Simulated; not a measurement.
Level of theory: DFT PBE, scalar-relativistic, plane waves, PAW. Several structures of LaSc3F2 were relaxed, and the powder pattern of one of them was computed from 10° to 70° in 2θ (λ = 1.5406 Å; lines under 1 % are left out).

Cu Kα1 powder pattern (kinematic, no thermal factors).
| 2θ (°) | relative intensity |
| --- | --- |
| 15.07 | 14 |
| 22.69 | 9 |
| 30.41 | 18 |
| 30.59 | 16 |
| 31.54 | 22 |
| 34.27 | 100 |
| 38.42 | 14 |
| 43.68 | 30 |
| 46.34 | 5 |
| 49.77 | 12 |
| 54.37 | 21 |
| 54.65 | 3 |
| 54.98 | 4 |
| 56.55 | 14 |
| 56.76 | 3 |
| 59.66 | 4 |
| 63.28 | 1 |
| 63.58 | 12 |
| 63.68 | 2 |
| 64.23 | 3 |
| 65.86 | 13 |
| 68.53 | 2 |

Question: Which structure gives it?
1.

```cif
data_structure
_symmetry_space_group_name_H-M 'P4mm'
_symmetry_Int_Tables_number 99
_cell_length_a 3.8594
_cell_length_b 3.8594
_cell_length_c 8.6656
_cell_angle_alpha 90.000
_cell_angle_beta 90.000
_cell_angle_gamma 90.000
_cell_volume 129.07
loop_
_atom_site_label
_atom_site_type_symbol
_atom_site_symmetry_multiplicity
_atom_site_Wyckoff_symbol
_atom_site_fract_x
_atom_site_fract_y
_atom_site_fract_z
_atom_site_occupancy
La1 La 1 b 0.50000 0.50000 0.78682 1
Sc1 Sc 1 a 0.00000 0.00000 0.13240 1
Sc2 Sc 1 a 0.00000 0.00000 0.52615 1
Sc3 Sc 1 b 0.50000 0.50000 0.37767 1
F1 F 2 c 0.00000 0.50000 0.02198 1
```

2.

```cif
data_structure
_symmetry_space_group_name_H-M 'P3m1'
_symmetry_Int_Tables_number 156
_cell_length_a 3.4255
_cell_length_b 3.4255
_cell_length_c 13.6792
_cell_angle_alpha 90.000
_cell_angle_beta 90.000
_cell_angle_gamma 120.000
_cell_volume 139.01
loop_
_atom_site_label
_atom_site_type_symbol
_atom_site_symmetry_multiplicity
_atom_site_Wyckoff_symbol
_atom_site_fract_x
_atom_site_fract_y
_atom_site_fract_z
_atom_site_occupancy
La1 La 1 b 0.33333 0.66667 0.13131 1
Sc1 Sc 1 c 0.66667 0.33333 0.35226 1
Sc2 Sc 1 b 0.33333 0.66667 0.73625 1
Sc3 Sc 1 a 0.00000 0.00000 0.54458 1
F1 F 1 c 0.66667 0.33333 0.81089 1
F2 F 1 a 0.00000 0.00000 0.02070 1
```

3.

```cif
data_structure
_symmetry_space_group_name_H-M 'R-3m:H'
_symmetry_Int_Tables_number 166
_cell_length_a 7.1196
_cell_length_b 7.1196
_cell_length_c 9.0647
_cell_angle_alpha 90.000
_cell_angle_beta 90.000
_cell_angle_gamma 120.000
_cell_volume 397.91
loop_
_atom_site_label
_atom_site_type_symbol
_atom_site_symmetry_multiplicity
_atom_site_Wyckoff_symbol
_atom_site_fract_x
_atom_site_fract_y
_atom_site_fract_z
_atom_site_occupancy
La1 La 3 b 0.33333 0.66667 0.16667 1
Sc1 Sc 9 d 0.16667 0.33333 0.83333 1
F1 F 6 c 0.33333 0.66667 0.89362 1
```

4.

```cif
data_structure
_symmetry_space_group_name_H-M 'P-3m1'
_symmetry_Int_Tables_number 164
_cell_length_a 3.3720
_cell_length_b 3.3720
_cell_length_c 11.7466
_cell_angle_alpha 90.000
_cell_angle_beta 90.000
_cell_angle_gamma 120.000
_cell_volume 115.67
loop_
_atom_site_label
_atom_site_type_symbol
_atom_site_symmetry_multiplicity
_atom_site_Wyckoff_symbol
_atom_site_fract_x
_atom_site_fract_y
_atom_site_fract_z
_atom_site_occupancy
La1 La 1 a 0.00000 0.00000 0.00000 1
Sc1 Sc 2 d 0.66667 0.33333 0.28581 1
Sc2 Sc 1 b 0.00000 0.00000 0.50000 1
F1 F 2 d 0.33333 0.66667 0.15804 1
```

Answer: 4. Its strongest line, at 2θ = 34.27°, has d = λ/(2 sin θ) = 2.615 Å and is the (1 0 2) reflection of the conventional P-3m1 cell with a = 3.372 Å, c = 11.747 Å. The others have their strongest lines at 31.0° (1); 32.9° (2); 30.6° (3).

The cells needn't be stable.
